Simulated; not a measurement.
Level of theory: DFT PBE, scalar-relativistic, plane waves, PAW. Settings: cutoff 420 eV, Γ-centred meshes spaced at most about 0.3 Å⁻¹, and about 0.25 Å⁻¹ or finer for metals (2π included), Gaussian smearing. No spin polarisation.

Temperature and zero-point effects are left out.

Question: Order these relaxed structures of MgCd3Te4 by energy, lowest first, with the energy over the lowest of them.
A.

```
CELL_PARAMETERS angstrom
4.32212 0.00000 0.00000
-2.16106 3.74306 0.00000
0.00000 0.00000 14.10961
ATOMIC_POSITIONS crystal
Mg 0.00000 0.00000 0.50000
Cd 0.00000 0.00000 0.25349
Cd 0.00000 0.00000 0.74651
Cd 0.00000 0.00000 0.00000
Te 0.33333 0.66667 0.12687
Te 0.33333 0.66667 0.61929
Te 0.66667 0.33333 0.38071
Te 0.66667 0.33333 0.87313
```

B.

```
CELL_PARAMETERS angstrom
6.59115 0.00000 0.00000
0.00000 6.59115 0.00000
0.00000 0.00000 6.59115
ATOMIC_POSITIONS crystal
Mg 0.00000 0.00000 0.00000
Cd 0.00000 0.50000 0.50000
Cd 0.50000 0.00000 0.50000
Cd 0.50000 0.50000 0.00000
Te 0.75271 0.75271 0.24729
Te 0.75271 0.24729 0.75271
Te 0.24729 0.75271 0.75271
Te 0.24729 0.24729 0.24729
```

Answer: B (0 meV/atom), A (169 meV/atom). Forms: B P-43m; A P-3m1. Counting Te atoms around Cd and Mg (those within 1.25 times the shortest such distance or 1.15 times the sum of covalent radii, 1.27 where that leaves under three): B has Mg 4, Cd 4; A has Mg 6, Cd 6. Both come from invented guesses. Shaken at random and relaxed again, B came back.

These runs have no spin–orbit coupling, which can matter for Te. Cells without such a test can be saddle points. Some types were kept out of the candidates beforehand, so the set may lack a known form.
